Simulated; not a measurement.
**CaSn2Ir: from a trial structure to a relaxed crystal**

Theory: DFT PBE, scalar-relativistic, plane waves, PAW. Cutoff 420 eV, Γ-centred k mesh, Gaussian smearing, no spin polarisation in the final step.

The start puts CaSn2Ir on the sites of a reported ScCuO2 cell (P6_3/mmc, No. 194), with Ir in place of Sc, Ca in place of Cu, Sn in place of O, at a guessed volume.

```
CELL_PARAMETERS angstrom
3.91037 0.00000 0.00000
-1.95518 3.38648 0.00000
0.00000 0.00000 13.85375
ATOMIC_POSITIONS crystal
Ca 0.33333 0.66667 0.25000
Ca 0.66667 0.33333 0.75000
Sn 0.33333 0.66667 0.08955
Sn 0.66667 0.33333 0.58955
Sn 0.33333 0.66667 0.41045
Sn 0.66667 0.33333 0.91045
Ir 0.00000 0.00000 0.00000
Ir 0.00000 0.00000 0.50000
```

Cell and atoms relax at zero pressure; the relaxation can't lower the symmetry of the start. After a coarse first stage the cell is made exact in the group found at 0.06 Å.

The zero of energy is the elements' standard structures at the same level; no fitted shifts are applied.

Q: Describe the relaxed structure.

A: It keeps P6_3/mmc (No. 194), but not the shape of the type it started on. Conventional cell: a = 3.902 Å, c = 18.856 Å. Ca is coordinated by 2 Sn at 3.24 Å and 6 Ca at 3.90 Å; around Sn lie 3 Ir at 2.69 Å; around Ir lie 6 Sn at 2.69 Å.

```
Ca Sn Ir
1.0
     3.90203    0.00000    0.00000
    -1.95101    3.37925    0.00000
     0.00000    0.00000   18.85598
Ca Sn Ir
2 4 2
Direct
  0.33333 0.66667 0.25000
  0.66667 0.33333 0.75000
  0.33333 0.66667 0.07803
  0.66667 0.33333 0.57803
  0.33333 0.66667 0.42197
  0.66667 0.33333 0.92197
  0.00000 0.00000 0.00000
  0.00000 0.00000 0.50000
```

Q: What are its volume, energy, density and gap?

A: The volume per atom is 31.08 Å³. The density is 6.27 g/cm³, the energy over the elements is 0.04 eV/atom and the gap on the 12×12×2 mesh is 0 eV (a metal).

The final run used a 12×12×2 mesh on its 8-atom cell and 0.10 eV smearing. The k mesh leaves about 4 meV/atom of noise in metals. Spin–orbit coupling is left out. Symmetry constrained the relaxation, so the result can be a saddle point.

Cost: 3 runs of about 5.6 core-minutes in all, on Arm Neoverse V1 (shared hosts).